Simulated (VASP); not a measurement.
# InAs: convergence, charges projected on sites

InAs, F-43m (no. 216), 2 atoms in the cell. PBEsol, site projections; PAW potentials In_d, As (PBE set). VASP 6.6.1.

Wanted: projected electrons within 0.01 e.

Projected electrons: the deviation is the largest of any single atom's charge.

POSCAR:
```
InAs
1.0
    0.0000000000      3.0180000000      3.0180000000
    3.0180000000      0.0000000000      3.0180000000
    3.0180000000      3.0180000000      0.0000000000
In As
1 1
Direct
    0.0000000000      0.0000000000      0.0000000000
    0.7500000000      0.7500000000      0.7500000000
```

The series start from Cutoff ENCUT (eV): 500; k mesh: 6 × 6 × 6; PREC: Accurate. Each series keeps the choices made before it, and each single choice may use up half of a tolerance. Times cover all steps of a run.

## Cutoff ENCUT (eV)

| Cutoff ENCUT (eV) | Projected electrons, largest deviation (e) | Time (s) |
|---|---|---|
| 300 | 0.006 | 5.6 |
| 400 | 0.001 | 7.2 |
| 500 | 0.000 | 9.2 |
| 700 (reference) | 0.000 | 16 |

Chosen: 400, the loosest value from which every tighter one stays within half of the tolerance.

## k mesh

| k mesh | Projected electrons, largest deviation (e) | Time (s) |
|---|---|---|
| 3 × 3 × 3 | 0.028 | 4.8 |
| 5 × 5 × 5 | 0.004 | 6.0 |
| 6 × 6 × 6 | 0.002 | 7.2 |
| 8 × 8 × 8 | 0.001 | 9.8 |
| 11 × 11 × 11 (reference) | 0.000 | 16 |

Chosen: 5 × 5 × 5.

## PREC

| PREC | Projected electrons, largest deviation (e) | Time (s) |
|---|---|---|
| Accurate | 0.000 | 6.0 |
| Normal | 0.001 | 5.0 |
| Single | 0.001 | 5.0 |

Chosen: Accurate; no other choice that stays within half of the tolerance saves 30 % of the time.

## All choices together

| Input | Projected electrons, largest deviation (e) | Time (s) |
|---|---|---|
| program defaults, k points 0.5 per Å apart (naive) | 0.015 | 2.2 |
| chosen settings | 0.004 | 6.0 |
| reference settings throughout | 0.000 | 41 |

The tolerance is met.

## The input

INCAR.step1:
```
SYSTEM = InAs
  ALGO = Normal
  EDIFF = 1E-6
  ENCUT = 400
  GGA = PS
  ISMEAR = 0
  KPAR = 2
  LASPH = .True.
  LCHARG = .False.
  LREAL = .False.
  LWAVE = .True.
  NBANDS = 16
  NELM = 120
  PREC = Accurate
  SIGMA = 0.02
```

INCAR.step2, as INCAR.step1 but for:
```
- ALGO = Normal
- LWAVE = .True.
- NELM = 120
+ ALGO = None
+ ISTART = 1
+ LORBIT = 11
+ LWAVE = .False.
+ NELM = 1
```

INCAR.step3, as INCAR.step2 but for:
```
- LORBIT = 11
+ LORBIT = 1
+ RWIGS = 1.420 1.190
```

KPOINTS:
```
Automatic mesh
0
Gamma
  5 5 5
  0 0 0
```

Commands (each step's output is kept before the next begins):
```
cat potpaw_PBE.64/In_d/POTCAR potpaw_PBE.64/As/POTCAR > POTCAR
cp INCAR.step1 INCAR
mpirun -np 2 vasp_std > vasp.out
cp INCAR.step2 INCAR
mpirun -np 2 vasp_std > vasp.out
cp INCAR.step3 INCAR
mpirun -np 2 vasp_std > vasp.out
```

Limits: no moments are computed without spin; projected charges hang on the spheres or projectors and don't add up to the electrons in the cell.

The chosen input took VASP 6.6.1 6.0 s on 2 cores (AMD EPYC 7R13 (Zen 3)), a shared host.
